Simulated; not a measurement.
**Charge transition levels of Ag started on an Al site in wurtzite AlN**

Supercell of 96 atoms (a = 9.341 Å, b = 10.787 Å, c = 9.967 Å, α = 90.00°, β = 90.00°, γ = 90.00°), the single k point (¼, ¼, ¼) without its symmetry partners, the program with PAW and plane waves, without spin–orbit coupling. Each charge state was relaxed with PBEsol; other functionals are single points on PBEsol atoms; where several starts ran, each row takes the lowest. The valence top and gap of the host come from its small cell on a dense mesh, with the band extrema sought between the mesh points, lined up by the mean potential. Energies hold the monopole and alignment terms (assumed dielectric constant 8.5) and put the Fermi level at the host's valence top.

PBEsol (host gap 4.09 eV):

```
charge  energy less that of q = +1 (eV)  moment (μB)  nearest atoms to the placed atom or the middle of the vacant sites (Å)
    +1                            0.000          3.0                                          N 2.10, N 2.10, N 2.10, N 2.13
     0                            0.380          2.0                                          N 2.12, N 2.14, N 2.14, N 2.14
    −1                            1.545          1.0                                          N 2.16, N 2.17, N 2.17, N 2.18
    −2                            3.473  0 (no spin)                                          N 2.22, N 2.22, N 2.22, N 2.22
```

(1) Where do the PBEsol transition levels lie? A level (q/q′) is [E(q′) − E(q)]/(q − q′).

HSE06 (host gap 5.54 eV):

| charge | energy less that of q = +1 (eV) | moment (μB) | nearest atoms to the placed atom or the middle of the vacant sites (Å) |
| --- | --- | --- | --- |
| +1 | 0.000 | 3.0 | N 2.10, N 2.10, N 2.10, N 2.13 |
| 0 | 1.056 | 2.0 | N 2.12, N 2.14, N 2.14, N 2.14 |
| −1 | 2.841 | 1.0 | N 2.16, N 2.17, N 2.17, N 2.18 |
| −2 | 5.390 | 0 (no spin) | N 2.22, N 2.22, N 2.22, N 2.22 |

(2) Where do the HSE06 transition levels lie? A level (q/q′) is [E(q′) − E(q)]/(q − q′).

(3) By HSE06 the formation energies against the elements at the valence top are 7.56 eV (q = +1), 8.61 eV (q = 0), 10.39 eV (q = −1), 12.94 eV (q = −2). Which of these states is stable with the Fermi level 4.16 eV above the valence top?

Semilocal functionals tend to spread a hole or an electron that a hybrid traps, and a hybrid on PBEsol atoms lacks the distortion that traps it.

The alignment term reaches 0.34 eV here, and the levels are uncertain by a good part of that.

Results:

(1) Among the charges computed, from the valence top: (+1/0) at 0.38 eV; (0/−1) at 1.16 eV; (−1/−2) at 1.93 eV.

(2) Among the charges computed, from the valence top: (+1/0) at 1.06 eV; (0/−1) at 1.78 eV; (−1/−2) at 2.55 eV.

(3) E(q) + q·E_F gives 11.72 eV (q = +1), 8.61 eV (q = 0), 6.23 eV (q = −1), 4.62 eV (q = −2), so q = −2 (charges beyond the list could lie lower).

Cost: 13 of the runs behind this needed 0.7 s to 27 min of wall time each (median 3.6 min), on 7 to 8 threads of Arm Neoverse V2 (where recorded), plus one NVIDIA GB200 or GB300 GPU for 3 of the runs. Among them: PBEsol single point (2 runs), 0.7 to 31 s each on 7 threads; PBEsol relaxation (96 atoms), 3.6 min on 7 threads; HSE06 single point (7 runs), 11 s to 27 min each on 7 to 8 threads, plus one NVIDIA GB200 or GB300 GPU for 2 of the runs. Launch command of the longest: `dft run in.yaml --threads 7 --pin off --max-ram 13300MiB --runs-dir r --events-out ev --progress --plain`. The times give a sense of scale, and aren't a controlled comparison. Some machines were shared, so the times are rough. The program was a development build.
